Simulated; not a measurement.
This is a single-point calculation with the program on MgO, CsCl type; the level of theory is r2SCAN. The cell was relaxed beforehand with r2SCAN.

```yaml
crystal:
  lattice:
    - [2.6233490555, 0.0, 0.0]
    - [0.0, 2.6233490555, 0.0]
    - [0.0, 0.0, 2.6233490555]
  atoms:
    - { symbol: Mg, position: [0.0, 0.0, 0.0] }
    - { symbol: O, position: [0.5, 0.5, 0.5] }
kpoints:
  mp_grid: { grid: [10, 10, 10] }
  band_path:
    path:
      - [0.0, 0.0, 0.0]
      - [0.0, 0.5, 0.0]
      - [0.5, 0.5, 0.0]
      - [0.5, 0.5, 0.5]
      - [0.0, 0.5, 0.5]
    npoints: 1
hamiltonian:
  xc: r2scan
scf:
  occupations: { method: fixed }
  n_extra_bands: 4
output:
  forces: true
  stress: true
  eigenvalues: true
```

Some lines of the output have been replaced by numbered gaps.
```
Pseudopotential: Mg, paw, valence charge 10, recommended cutoff 500 eV (meta_gga)
Pseudopotential: O, paw, valence charge 6, recommended cutoff 500 eV (meta_gga)
Functional definition: r2SCAN
Crystal: 2 atoms, lattice volume = 18.054 Å³
Basis set: ecut = 500 eV, 461 PW (Γ)
Bands: 12, of which v1, the nominal top of the filled ones, is band 8 counted from 1 (7 counted from 0)
Symmetry: 48 space group operations
Space group: Pm-3m (ITA 221)
k-points: 56 of 1000
SCF 1 converged in 6 iterations: F = -2496.714051 eV  dr2 = 7.86e-9
Free energy (F): -2496.714051 eV
[1]
--- Stress (GPa, compression-positive) ---
[2]
--- Band table (eV; the first three rows and the last of 56) ---
[3]
```

The rows of the band table are 0: (0, 0, 0) = Γ, 1: (0, 0, 0.100), 2: (0, 0, 0.200), 55: (-1/2, -1/2, -1/2) = R.

Problem. Fill in the blanks. They hold the Fermi energy and the band table, the stress.

Solution.
```
[1]
Fermi energy:    9.930055 eV
[2]
        0.011812       0.000000       0.000000
        0.000000       0.011812       0.000000
        0.000000       0.000000       0.011812
  P = ⅓ Tr σ = 0.0118 GPa (0.118 kbar)
[3]
  k-point 0: bands = […, -32.6775, -32.6775, -9.6516, 8.8759, 8.8759, 8.8759, 13.4216, 21.3930, 21.3930, 31.8686]
  k-point 1: bands = […, -32.6763, -32.6763, -9.5497, 8.0630, 8.9181, 8.9181, 14.0102, 21.6083, 21.6336, 31.6608]
  k-point 2: bands = […, -32.6733, -32.6733, -9.2689, 6.4511, 9.0306, 9.0306, 15.1226, 21.9689, 22.2505, 31.0524]
  k-point 55: bands = […, -32.7694, -32.7694, -6.6851, 6.1462, 6.1462, 6.1462, 18.4007, 18.4007, 18.4007, 27.9130]
```
Only the leading digits can be foreseen; the rest is this run's record.

r2SCAN gives an indirect gap of 3.49 eV, from M to Γ; the least direct gap is 4.55 eV at Γ. The gap is the least over the mesh and the extra points. The mean stress is close to zero (0.01 GPa).

Command: `dft run input.yaml --threads 4 --pin off --max-ram 7372MiB --backend cpu --events-out ev --progress --plain --runs-dir out`.

Problem. It took 1.5 s on 4 threads of Arm Neoverse N1, with other jobs on the host. What peak of host memory did it reach?

Solution. About 0.34 GiB.

No spin polarisation. The prototype was imposed, so other structures may be more stable.
